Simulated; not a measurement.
The system is WC.

```xyz
2
Lattice="1.6403 -2.1180 0.0000 1.6403 2.1180 0.0000 0.0000 0.0000 4.3094" Properties=species:S:1:pos:R:3 pbc="T T T"
W     1.6403    0.0000    2.1547
C     0.0000    0.0000    0.0000
```

The cell was built by a generator and needn't be a form met in nature.

| Quantity | Value |
| --- | --- |
| Program | unnamed code |
| Task | relaxation of cell and atoms |
| Functional | RPBE |
| Potentials or basis | built-in PAW |
| Cutoff | 420 eV (not typed: the program's choice for these potentials) |
| k mesh | 10 × 10 × 6 |
| Occupations | fermi-dirac, width 0.05 eV |
| Spin | no spin polarisation |

At the start: volume 14.97 Å³/atom.

Question: Where does the relaxation end?

Answer: It ends after 21 steps and the volume is 12.07 Å³/atom (-19.4 %); space group Cmmm (No. 65, to 0.05 Å).

Step by step:
| step | energy change (eV) | largest force (eV/Å) | volume (Å³) |
| --- | --- | --- | --- |
| 1 | 0.0000 | 0.0000 | 29.94 |
| 2 | -0.7044 | 0.0000 | 27.73 |
| 3 | -1.4240 | 0.0000 | 25.99 |
| 4 | -2.1386 | 0.0000 | 24.48 |
| 5 | -2.7652 | 0.0000 | 23.28 |
| 6 | -3.2911 | 0.0000 | 22.33 |
| 7 | -3.6390 | 0.0000 | 22.08 |
| 8 | -3.7498 | 0.0000 | 22.92 |
| 9 | -3.7957 | 0.0000 | 23.23 |
| 10 | -3.7983 | 0.0000 | 23.50 |
| 11 | -3.7985 | 0.0000 | 23.48 |
| 12 | -3.7985 | 0.0000 | 23.49 |
| 13 | -3.8205 | 0.0000 | 23.49 |
| 14 | -3.8248 | 0.0000 | 23.71 |
| 15 | -3.8268 | 0.0000 | 23.95 |
| 16 | -3.8270 | 0.0000 | 24.12 |
| 17 | -3.8270 | 0.0000 | 24.10 |
| 18 | -3.8270 | 0.0000 | 24.10 |
| 19 | -3.8281 | 0.0000 | 24.10 |
| 20 | -3.8281 | 0.0000 | 24.13 |
| 21 | -3.8281 | 0.0000 | 24.13 |

Final structure:
```xyz
2
Lattice="1.4717 -2.7092 0.0000 1.4717 2.7092 0.0000 0.0000 0.0000 3.0266" Properties=species:S:1:pos:R:3 pbc="T T T"
W     1.4717    0.0000    1.5133
C     0.0000    0.0000    0.0000
```

Caveat: the volume moved by over 15 %; the plane-wave basis is chosen anew once the cell has moved, so the energies of steps on either side of that aren't comparable; the PAW data sets come from PBE, with cores solved anew for the run's functional, which leaves a small shift of forces and pressure.

Timing: the RPBE cell relaxation behind this (2 atoms in its input) took 12 s of wall time on 2 threads of AMD EPYC 9R45 (Zen 5), with a peak memory of 0.42 GiB. Launch command: `dft run input.yaml --threads 2 --pin off --max-ram 5632MiB --backend cpu --events-out ev --progress --plain --runs-dir out`. The host was shared, and the program was a development build.
